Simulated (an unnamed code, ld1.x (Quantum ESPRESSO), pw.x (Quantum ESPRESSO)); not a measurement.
# From atom to crystal: PAW potential for strontium

Sr, PAW, made with ld1.x (Quantum ESPRESSO) 7.5 (PBE, scalar-relativistic). Core [Ar] 3d10, reference 4s2 4p6 4d0 5s2 5p0. Waves: 4s (bound): rcut 1.85, rcutus 2.25 bohr; 5s (bound): rcut 1.85, rcutus 2.25 bohr; 4p (bound): rcut 2.10, rcutus 2.50 bohr; 5p (bound, empty): rcut 2.10, rcutus 2.50 bohr; 4d (bound, empty): rcut 3.20, rcutus 3.85 bohr; 4d channel at 1.45 Ry: rcut 3.20, rcutus 3.85 bohr. Local part: all-electron potential smoothed inside 2.25 bohr (lloc = -2). Core correction: Bessel-smoothed model core inside 2.20 bohr. Augmentation charge: BESSEL, radius 1.90 bohr.

Crystal test: fcc Sr in pw.x 7.5, no spin, 10³ k-points, Fermi–Dirac smearing 0.01 Ry, cutoffs 40/320 Ry. The reference is all-electron LAPW (unnamed code) with the same functional, mesh and smearing; V0 and B0 come from Birch–Murnaghan fits to the pressures at five volumes. Errors are pseudo minus all-electron; Δ is the rms difference of the E(V) curves that follow from these fits, minima aligned, over ±6 % about the mean V0. Mesh and smearing are coarse, so the numbers serve the comparison and aren't converged zero-temperature values; the lattice is a test structure that the element need not adopt.

```tsv
V (Å³/atom)	P all-electron (GPa)	P pseudo (GPa)
52.388	0.67	0.61
53.766	0.32	0.27
55.145	0.01	-0.04
56.524	-0.28	-0.32
57.902	-0.53	-0.56
```

All-electron: a0 = 6.043 Å (V0 = 55.17 Å³/atom), B0 = 11.8 GPa.

Pseudopotential: mean pressure error (GPa): -0.04; a0 (Å): 6.036; a0 error (%): -0.12; B0 error (%): -0.1; Δ (meV/atom): 0.5.

At the middle volume, how do free energy and pressure move when the wave cutoff is lowered (ecutrho held at 320 Ry)?

```json
{"cutoff (Ry)": "18", "shift of F (meV/atom)": "+49.4", "shift of P (GPa)": "-0.62"}
{"cutoff (Ry)": "24", "shift of F (meV/atom)": "+5.5", "shift of P (GPa)": "-0.03"}
{"cutoff (Ry)": "32", "shift of F (meV/atom)": "+2.4", "shift of P (GPa)": "-0.03"}
```

Input at the middle volume:

```
&control
  calculation='scf', prefix='x', pseudo_dir='./', outdir='./tmp', tstress=.true., disk_io='low'
/
&system
  ibrav=0, nat=1, ntyp=1, ecutwfc=40, ecutrho=320, nbnd=12,
  occupations='smearing', smearing='fd', degauss=0.01
/
&electrons
  conv_thr=1e-09, mixing_beta=0.4, electron_maxstep=70
/
ATOMIC_SPECIES
Sr 1.0 Sr.UPF
CELL_PARAMETERS angstrom
  0.00000000 3.02105558 3.02105558
  3.02105558 0.00000000 3.02105558
  3.02105558 3.02105558 0.00000000
ATOMIC_POSITIONS crystal
Sr 0.0000 0.0000 0.0000
K_POINTS automatic
10 10 10 0 0 0
```

```bash
pw.x < Sr.scf.in > Sr.scf.out
```

Lines of the output:

```
Message from routine setup:
     using ibrav=0 with symmetry is DISCOURAGED, use correct ibrav instead
     lattice parameter (alat)  =       8.0737  a.u.
     unit-cell volume          =     372.1369 (a.u.)^3
     number of electrons       =        10.00
     number of Kohn-Sham states=           12
     kinetic-energy cutoff     =      40.0000  Ry
     charge density cutoff     =     320.0000  Ry
     scf convergence threshold =      1.0E-09
     Exchange-correlation= SLA  PW   PBX  PBC
     number of k points=    47  Fermi-Dirac smearing, width (Ry)=  0.0100
     iteration #  1     ecut=    40.00 Ry     beta= 0.40
     total energy              =    -260.25196185 Ry
     estimated scf accuracy    <       0.00359377 Ry
     iteration #  2     ecut=    40.00 Ry     beta= 0.40
     total energy              =    -260.25234471 Ry
     estimated scf accuracy    <       0.00121367 Ry
     iteration #  3     ecut=    40.00 Ry     beta= 0.40
     total energy              =    -260.25245440 Ry
     estimated scf accuracy    <       0.00003037 Ry
     iteration #  4     ecut=    40.00 Ry     beta= 0.40
     c_bands:  1 eigenvalues not converged
     total energy              =    -260.25248736 Ry
     estimated scf accuracy    <       0.00000286 Ry
     iteration #  5     ecut=    40.00 Ry     beta= 0.40
     total energy              =    -260.25249246 Ry
     estimated scf accuracy    <       0.00000527 Ry
     iteration #  6     ecut=    40.00 Ry     beta= 0.40
     total energy              =    -260.25249208 Ry
     estimated scf accuracy    <       0.00000215 Ry
     iteration #  7     ecut=    40.00 Ry     beta= 0.40
     total energy              =    -260.25249222 Ry
     estimated scf accuracy    <       0.00000023 Ry
     iteration #  8     ecut=    40.00 Ry     beta= 0.40
     total energy              =    -260.25249232 Ry
     estimated scf accuracy    <          3.9E-09 Ry
     iteration #  9     ecut=    40.00 Ry     beta= 0.40
     total energy              =    -260.25249235 Ry
     estimated scf accuracy    <       0.00000014 Ry
     iteration # 10     ecut=    40.00 Ry     beta= 0.40
     total energy              =    -260.25249234 Ry
     estimated scf accuracy    <       0.00000002 Ry
     iteration # 11     ecut=    40.00 Ry     beta= 0.40
     total energy              =    -260.25249233 Ry
     estimated scf accuracy    <          9.9E-09 Ry
     iteration # 12     ecut=    40.00 Ry     beta= 0.40
     the Fermi energy is     4.9005 ev
!    total energy              =    -260.25249233 Ry
     estimated scf accuracy    <          1.6E-10 Ry
     smearing contrib. (-TS)   =      -0.00578425 Ry
     convergence has been achieved in  12 iterations
          total   stress  (Ry/bohr**3)                   (kbar)     P=       -0.38
```

The run at the middle volume (47 k-points, 12 iterations) took about 28 s on one core of a shared host (Neoverse-V2, 96 threads, 742 GiB, load 50).
